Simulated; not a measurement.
# Sn started on a Si site and a Si vacancy, 6.51 Å apart on the ideal sites in rutile SiO2, 71 atoms, charge 0

All numbers come from an electronic-structure code (PAW, plane waves, no spin–orbit coupling) at the single k point (¼, ¼, ¼) without its symmetry partners. The atoms were relaxed with PBEsol in a fixed cell; other functionals are single points on those atoms unless said otherwise. The valence top and gap of the host come from its small cell on a dense mesh, with the band extrema sought between the mesh points, lined up by the mean potential, PBEsol gap 5.35 eV, r²SCAN gap 6.36 eV.

Cell: a = 8.389 Å, b = 8.389 Å, c = 8.036 Å, α = 90.00°, β = 90.00°, γ = 90.00°.

Nearest atoms after relaxation, from the placed atom (for vacancies from the middle of the vacant sites): O at 1.96 Å, O at 1.96 Å, O at 1.96 Å, O at 1.97 Å, O at 1.97 Å, O at 1.97 Å, Si at 2.73 Å, Si at 2.74 Å.

Chemical potentials μ are those of reference phases of the elements at zero temperature by the same functional (the usual solids, diamond for C, grey Sn, and the molecules H2, N2, O2, F2, Cl2, Br2 and S8).

| functional | E(defect) − E(host) − Σ nμ + q·E_VBM (eV) | monopole (eV) | alignment (eV) | formation energy at E_F = VBM (eV) | moment (μB) | wall time, shared host |
| --- | --- | --- | --- | --- | --- | --- |
| PBEsol | 19.69 | 0.00 | 0.00 | 19.69 | 2.0 | 3.5 min on 8 threads of Neoverse-V1 (relaxation) |

Problem. Estimate the formation energy and moment that r²SCAN gives on these atoms.

Solution. 20.60 eV at E_F = VBM, moment 2.0 μB.

r²SCAN one-electron levels near the gap (the ten most localised at most), from the host's valence top:

```
level (eV)  spin  filling  atoms sharing it  element of the atom with most weight
     -0.30  down     0.00               8.8                                     O
     -0.25  down     0.00              16.6                                     O
```

The charge may sit partly in a band of the host, at the cell's one k point and not at the band edge; then the formation energy is too high and the charge correction doesn't apply as it stands.

PBEsol tends to spread a hole over several anions where a hybrid would trap it on one, and single points on PBEsol atoms lack that distortion.

All elements are taken at their own reference at once; growth conditions shift these energies, within the limits that competing phases set.

One k point and a cell of this size can leave errors of several tenths of an eV in such numbers.
